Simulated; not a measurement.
# What DFT gives for YSi₂Pd₂

```xyz
5
Lattice="0.0000 4.0806 0.0000 4.0806 0.0000 0.0000 2.0403 2.0403 -4.8831" Properties=species:S:1:pos:R:3 pbc="T T T"
Pd    2.0403    4.0806   -2.4415
Pd    4.0806    2.0403   -2.4415
Si    2.0403    2.0403   -1.2696
Si    4.0806    4.0806   -3.6135
Y     0.0000    0.0000    0.0000
```

Method: PBE, no spin polarisation; PAW, plane waves to 420 eV, 9×9×9 Γ-centred mesh, fermi-dirac occupations (width 0.1 eV), atoms fixed.

(1) What does the stress say?

(2) Is there a gap?

(3) Which element gives electrons and which takes them?

(4) Is it stable against the elements?

(5) Which atom feels the largest force, and which way?

Origin: a known structure type with other elements, at an estimated volume, so it need not be a known compound. Caveats: atoms or cell far from equilibrium.

Results:

(1) The pressure is 12.9 GPa (compression positive), so with the atoms held at these fractions the cell would first expand; the forces are large, so a full relaxation may end otherwise. The principal stresses 8.2, 15.2, 15.2 GPa differ, so its shape would change too.

(2) It is a metal, with about 2.3 states/eV a cell as the mean within 0.25 eV of the Fermi level, mostly Y d (32 %), Si p (31 %) and Pd d (26 %).

(3) Bader charges in e: Y +1.66, Si +0.21, Pd -1.04. In the mean Y gives up most and Pd takes most.

(4) -0.85 eV an atom against the elements' usual phases (free molecules for gases, crystals otherwise, with no correction for O₂ or N₂), so it is bound against them; other compounds may still compete. Relaxing would lower it.

(5) The largest is on Si3 (and as large on other atoms): 2.42 eV/Å, components (0.00, 0.00, 2.42). It makes 120° with the line to a nearest neighbour, Pd1 at 2.35 Å.

Run time: the run behind this (5 atoms in its input) took 67 s of wall time on one thread (processor not recorded). The program was a development build.
